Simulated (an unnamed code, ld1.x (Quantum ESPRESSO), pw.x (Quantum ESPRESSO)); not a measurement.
## Equation-of-state test of one TM potential (S)

```
Element                 : sulfur
Generator               : ld1.x (Quantum ESPRESSO) 7.5
Type                    : norm-conserving Troullier–Martins (Kleinman–Bylander form)
Functional              : PBE
Relativity              : scalar-relativistic
Frozen core             : [Ne]
Valence charge          : 6
Reference configuration : 3s2 3p4
Partial waves           : 3p (bound): rc 1.15 bohr; 3d channel at 0.35 Ry: rc 1.05 bohr; 3s (bound): rc 1.35 bohr
Local potential         : the s channel
Core correction         : none
```

Atomic tests: cutoffs needed: 80 Ry and 140 Ry (the cutoffs (Ry, on a coarse ladder) from which the occupation-weighted sum of valence levels, in a spherical-Bessel basis at the reference potential, stays within 10 and 1 mRy of its value at 400 Ry); ghost test: no extra level below or beside the all-electron valence levels (p, d, s, f tested) (spherical-Bessel basis up to 400 Ry, 20 bohr box); largest excitation error: +52 meV (all-electron minus pseudo) for 3s2 3p1, out of 7 test configurations.

Crystal test: sc S in pw.x 7.5, no spin, 13³ k-points, Fermi–Dirac smearing 0.01 Ry, cutoffs 170/680 Ry. The lattice is a test structure that the element need not adopt, and mesh and smearing are coarse.

pw.x input:

```
&control
  calculation='scf', prefix='x', pseudo_dir='./', outdir='./tmp', tstress=.true., disk_io='none'
/
&system
  ibrav=0, nat=1, ntyp=1, ecutwfc=170, ecutrho=680, nbnd=10,
  occupations='smearing', smearing='fd', degauss=0.01
/
&electrons
  conv_thr=1e-09, mixing_beta=0.4, electron_maxstep=70
/
ATOMIC_SPECIES
S 1.0 S.UPF
CELL_PARAMETERS angstrom
  2.59233442 0.00000000 0.00000000
  0.00000000 2.59233442 0.00000000
  0.00000000 0.00000000 2.59233442
ATOMIC_POSITIONS crystal
S 0.0000 0.0000 0.0000
K_POINTS automatic
13 13 13 0 0 0
```

```bash
pw.x < S.scf.in > S.scf.out
```

Question: How does the run end?

Answer: It converges; the pressure is -0.83 GPa against -0.69 GPa from all-electron LAPW.  The log shows:

```
     using ibrav=0 with symmetry is DISCOURAGED, use correct ibrav instead
     lattice parameter (alat)  =       4.8988  a.u.
     unit-cell volume          =     117.5627 (a.u.)^3
     number of electrons       =         6.00
     number of Kohn-Sham states=           10
     kinetic-energy cutoff     =     170.0000  Ry
     charge density cutoff     =     680.0000  Ry
     scf convergence threshold =      1.0E-09
     Exchange-correlation= PBE
     number of k points=    84  Fermi-Dirac smearing, width (Ry)=  0.0100
     iteration #  1     ecut=   170.00 Ry     beta= 0.40
     total energy              =     -20.41478768 Ry
     estimated scf accuracy    <       0.00157277 Ry
     iteration #  2     ecut=   170.00 Ry     beta= 0.40
     total energy              =     -20.41496343 Ry
     estimated scf accuracy    <       0.00058514 Ry
     iteration #  3     ecut=   170.00 Ry     beta= 0.40
     total energy              =     -20.41497740 Ry
     estimated scf accuracy    <       0.00000111 Ry
     iteration #  4     ecut=   170.00 Ry     beta= 0.40
     total energy              =     -20.41497777 Ry
     estimated scf accuracy    <       0.00000002 Ry
     iteration #  5     ecut=   170.00 Ry     beta= 0.40
     total energy              =     -20.41497779 Ry
     estimated scf accuracy    <          5.3E-09 Ry
     iteration #  6     ecut=   170.00 Ry     beta= 0.40
     the Fermi energy is     8.2261 ev
!    total energy              =     -20.41497779 Ry
     estimated scf accuracy    <          1.5E-10 Ry
     smearing contrib. (-TS)   =      -0.00221084 Ry
     The total energy is F=E-TS. E is the sum of the following terms:
     one-electron contribution =       3.38441459 Ry
     hartree contribution      =       1.47284059 Ry
     xc contribution           =      -4.41947384 Ry
     ewald contribution        =     -20.85054829 Ry
     convergence has been achieved in   6 iterations
          total   stress  (Ry/bohr**3)                   (kbar)     P=       -8.33
     Message from routine punch:
     Nothing written, as per user request (disk_io='none')
```

One of the runs behind this took 1.8 s of wall time on one thread of Arm Neoverse V1. The machine was shared, so the time is rough.
